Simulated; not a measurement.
Computed with an electronic-structure code, DFT PBE, scalar-relativistic, plane waves, PAW. Settings: cutoff 420 eV, Γ-centred meshes spaced at most about 0.3 Å⁻¹, and about 0.25 Å⁻¹ or finer for metals (2π included), Gaussian smearing. No spin polarisation.

Each guess is relaxed in cell and atoms at zero pressure, on a coarse mesh first where it starts far from rest and then on a converged one. The steps can't lower the symmetry of the start, but it can rise. Energies are static (0 K, no zero-point motion).

Two unrelaxed guesses for Ge5F:

Guess 1.

```xyz
6
Lattice="0.0000 3.7582 3.7582 3.7582 0.0000 3.7582 3.7582 3.7582 0.0000" Properties=species:S:1:pos:R:3 pbc="T T T"
Ge    5.6372    5.6372    5.6372
Ge    4.6910    4.6910    2.8253
Ge    4.6910    2.8253    4.6910
Ge    2.8253    2.8253    2.8253
Ge    2.8253    4.6910    4.6910
F     0.0000    0.0000    0.0000
```

Guess 2.

```xyz
6
Lattice="0.0000 3.8943 3.8943 3.8943 0.0000 3.8943 3.8943 3.8943 0.0000" Properties=species:S:1:pos:R:3 pbc="T T T"
Ge    1.9471    1.9471    1.9471
Ge    4.8559    2.9326    2.9326
Ge    4.8559    4.8559    4.8559
Ge    2.9326    2.9326    4.8559
Ge    2.9326    4.8559    2.9326
F     0.0000    0.0000    0.0000
```

Question: Which guess leads to the lower structure, and by how much?

Answer: Both fall into one structure. Guess 1: F-43m at 17.7 Å³/atom → F-43m at 19.0 Å³/atom; Guess 2: F-43m at 19.7 Å³/atom → F-43m at 19.0 Å³/atom. Conventional cell: a = 7.696 Å. Around Ge on a site of symmetry -43m lie 12 Ge at 3.19 Å and 4 F at 3.33 Å; around Ge on a site of symmetry 3m lie 6 Ge at 2.71–2.73 Å, 3 F at 3.19 Å and 3 Ge at 3.19 Å; F is surrounded by 16 Ge at 3.19–3.33 Å (long contacts).

```cif
data_structure
_symmetry_space_group_name_H-M 'F-43m'
_symmetry_Int_Tables_number 216
_cell_length_a 7.6959
_cell_length_b 7.6959
_cell_length_c 7.6959
_cell_angle_alpha 90.000
_cell_angle_beta 90.000
_cell_angle_gamma 90.000
_cell_volume 455.81
loop_
_atom_site_label
_atom_site_type_symbol
_atom_site_symmetry_multiplicity
_atom_site_Wyckoff_symbol
_atom_site_fract_x
_atom_site_fract_y
_atom_site_fract_z
_atom_site_occupancy
Ge1 Ge 4 c 0.25000 0.25000 0.25000 1
Ge2 Ge 16 e 0.12554 0.37446 0.87446 1
F1 F 4 a 0.00000 0.00000 0.00000 1
```

Ends held by symmetry can be saddle points. This end isn't the lowest form computed: that has space group P6/mmm (No. 191) and lies 195 meV/atom below it. Even the lowest of the cells shown lies +0.08 eV/atom against the elements. Some types were kept out of the candidates beforehand, so the set may lack a known form.
